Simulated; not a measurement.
## LiSi3N2: competing structures

These are results of DFT PBE, scalar-relativistic, plane waves, PAW, not measurements. Settings: cutoff 420 eV, Γ-centred meshes spaced at most about 0.3 Å⁻¹, and about 0.25 Å⁻¹ or finer for metals (2π included), Gaussian smearing. No spin polarisation.

Energies over the elements count from the elements' standard structures at the same level (N₂ as a molecule), with no fitted energy shifts.

These are static total energies at zero pressure. Only the structures computed here compete, so a lower one can exist. No dispersion correction is applied, so the spacing and binding between layers, chains or molecules are poorly described (P-3m1), and this can change margins and order among such cells. In P-4m2, P4/mmm, Cmmm, P6/mmm, P-6m2 and others an odd number of electrons in the primitive cell allows no gap without spin; a larger cell or a magnetic state could open one.

Invented guesses were relaxed alike, and ends that match in structure were merged. ΔE counts from the first row. Coordination counts N atoms around Li and Si (those within 1.25 times the shortest such distance or 1.15 times the sum of covalent radii, 1.27 where that leaves under three; a plus sign parts nearer from farther groups; the shortest distance is added where it exceeds 1.18 times the sum of covalent radii; a slash parts the counts of unlike sites). The ends were matched against large subsets of the Crystallography Open Database and the Materials Project, so a missing match doesn't prove that a structure is unreported.

| # | reached from | type and space group | atoms | Å³/atom | coordination | ΔE (meV/atom) | gap on mesh (eV) | in databases |
| --- | --- | --- | --- | --- | --- | --- | --- | --- |
| 1 | Hf2GaSb3 type (P-4m2) | P-4m2 (No. 115) | 6 | 11.4 | Li 4, Si 1/4 | 0 | 0.00 | no match |
| 2 | Pr3MgAl2 type (P4/mmm) | P4/mmm (No. 123) | 6 | 11.3 | Li 2, Si 4/8 from 3.4 Å | 190 | 0.00 | no match |
| 3 | Li2HfO3 type (C2/m), changed on relaxing | Cmmm (No. 65) | 6 | 14.7 | Li 8 from 3.1 Å, Si 1/4 | 260 | 0.00 | no match |
| 4 | NdB2Ru3 type (P6/mmm) | P6/mmm (No. 191) | 6 | 11.5 | Li 6 from 3.1 Å, Si 4 | 785 | 0.00 | no match |
| 5 | random cell | P-6m2 (No. 187) | 6 | 13.8 | Li 2, Si 3+3 from 2.6 Å/6 from 2.6 Å | 802 | 0.00 | no match |
| 6 | Y2Al3Fe type (R-3m) | R-3m (No. 166) | 6 | 16.2 | Li 6 from 3.0 Å, Si 2 | 827 | 0.00 | no match |
| 7 | random cell | P-3m1 (No. 164) | 6 | 15.2 | Li 6 from 2.9 Å, Si 2 | 870 | 0.00 | no match |

The lowest: Space group P-4m2 (No. 115), tetragonal, a = 3.482 Å, c = 5.643 Å. Around Li lie 4 N at 1.89 Å and 4 Si at 2.46 Å; Si on a site of symmetry 2mm has 1 N at 1.82 Å and 4 Si at 2.51 Å; Si on a site of symmetry -4m2 is surrounded by 4 N at 1.89 Å and 4 Li at 2.46 Å; N has 3 Si at 1.82–1.89 Å and 2 Li at 1.89 Å. Its energy over the elements is −0.24 eV/atom. Whether it is stable depends on the other phases of the system, which aren't compared here. An observed structure of this formula, if there is one, may be missing.

```cif
data_structure
_symmetry_space_group_name_H-M 'P 1'
_symmetry_Int_Tables_number 1
_cell_length_a 3.4822
_cell_length_b 3.4822
_cell_length_c 5.6428
_cell_angle_alpha 90.000
_cell_angle_beta 90.000
_cell_angle_gamma 90.000
_cell_volume 68.42
loop_
_atom_site_label
_atom_site_type_symbol
_atom_site_fract_x
_atom_site_fract_y
_atom_site_fract_z
_atom_site_occupancy
Li1 Li 0.50000 0.50000 0.00000 1
Si1 Si 0.50000 0.00000 0.54511 1
Si2 Si 0.00000 0.50000 0.45489 1
Si3 Si 0.00000 0.00000 0.00000 1
N1 N 0.50000 0.00000 0.86774 1
N2 N 0.00000 0.50000 0.13226 1
```

The second: Space group P4/mmm (No. 123), tetragonal, a = 2.667 Å, c = 9.555 Å. Li is surrounded by 2 N at 1.99 Å; around Si on a site of symmetry 4mm lie 4 N at 1.92 Å and 1 Si at 2.40 Å; around Si on a site of symmetry 4/mmm lie 2 Si at 2.40 Å and 4 Si at 2.67 Å; N has 4 Si at 1.92 Å and 1 Li at 1.99 Å. Counting N atoms around Li and Si, the first has Li 4, Si 1/4 and the second has Li 2, Si 4/8 from 3.4 Å. The first holds Si–Si nets (shortest 2.51 Å); the second holds Si–Si units of three or more atoms (shortest 2.40 Å). Cells relaxed within their symmetry can be saddle points. Some structure types and database cells were kept out of the candidates from the start, so a known form may be missing.
